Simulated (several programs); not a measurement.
## Many methods on one cell: SnOSe (Janus 2H monolayer)

A free-standing Janus 2H monolayer of SnOSe, relaxed with r2SCAN in the unnamed code, was computed with several methods. In-plane lattice: a = 3.413 Å, b = 3.413 Å, γ = 120.0°; thickness between the outer nuclei 2.88 Å. Sn is surrounded by 3 O at 2.22 Å and 3 Se at 2.71 Å; O is surrounded by 3 Sn at 2.22 Å; Se is surrounded by 3 Sn at 2.71 Å. The structure was generated, not taken from experiment, and needn't be the ground state; spin polarisation is off.

```cif
data_structure
_symmetry_space_group_name_H-M 'P 1'
_symmetry_Int_Tables_number 1
_cell_length_a 3.4132
_cell_length_b 3.4132
_cell_length_c 29.7092
_cell_angle_alpha 90.000
_cell_angle_beta 90.000
_cell_angle_gamma 120.000
_cell_volume 299.74
loop_
_atom_site_label
_atom_site_type_symbol
_atom_site_fract_x
_atom_site_fract_y
_atom_site_fract_z
_atom_site_occupancy
Sn1 Sn 0.33333 0.66667 0.31233 1
O1 O 0.66667 0.33333 0.34664 1
Se1 Se 0.66667 0.33333 0.24984 1
```
Periodic in the plane only; c spans the vacuum.

Gaps and times are for a single point on this cell. Times are rough, from shared hosts (Intel Xeon Platinum 8488C). Each method has its own mesh and cell size. PM6 (MOPAC), PM7 (MOPAC), GFN1-xTB (tblite), GFN2-xTB (tblite) treat a cluster of cells at its zone centre, which samples few k points: where these miss a band edge, the gap comes out too large for that reason alone. Gaps from k meshes are read at a limited set of points (mesh, symmetry points, PBE's band edges), so each method's own least gap may be somewhat smaller. xTB and the PM methods were fitted mostly to molecules, and can miss a solid's gap by electronvolts. Minimal bases can be far off for gaps. Times of the plane-wave ladder aren't listed, since it ran on unlike processors and cards. d marks a direct gap, i an indirect one (no mark: not told apart).

```
                              method              kind      gap (eV)  atoms computed  processor time
                         PM6 (MOPAC)    semi-empirical          2.97         cluster               –
                         PM7 (MOPAC)    semi-empirical          4.27         cluster               –
                   GFN1-xTB (tblite)     tight binding             0         cluster               –
                   GFN2-xTB (tblite)     tight binding             0         cluster               –
light PBE (260 eV and a coarse mesh)  light plane-wave  overlap 0.45               3           3.7 s
                             PBE+SOC         semilocal  overlap 0.26               3               –
              PBE/single zeta (GPAW)       small basis  overlap 0.43               3               –
                                 PBE         semilocal  overlap 0.44               3               –
                                 LDA         semilocal  overlap 0.44               3               –
                              r2SCAN         semilocal  overlap 0.40               3               –
                           HSE06+SOC            hybrid        0.04 i               3               –
```

With PBE and r2SCAN the bands overlap or touch, or nearly. Semilocal functionals can close a real gap, so this doesn't show a metal; small gaps of other methods may in turn close between the points read or with spin-orbit coupling, and the solid may be a semimetal.

Only the rows marked +SOC include spin-orbit coupling.
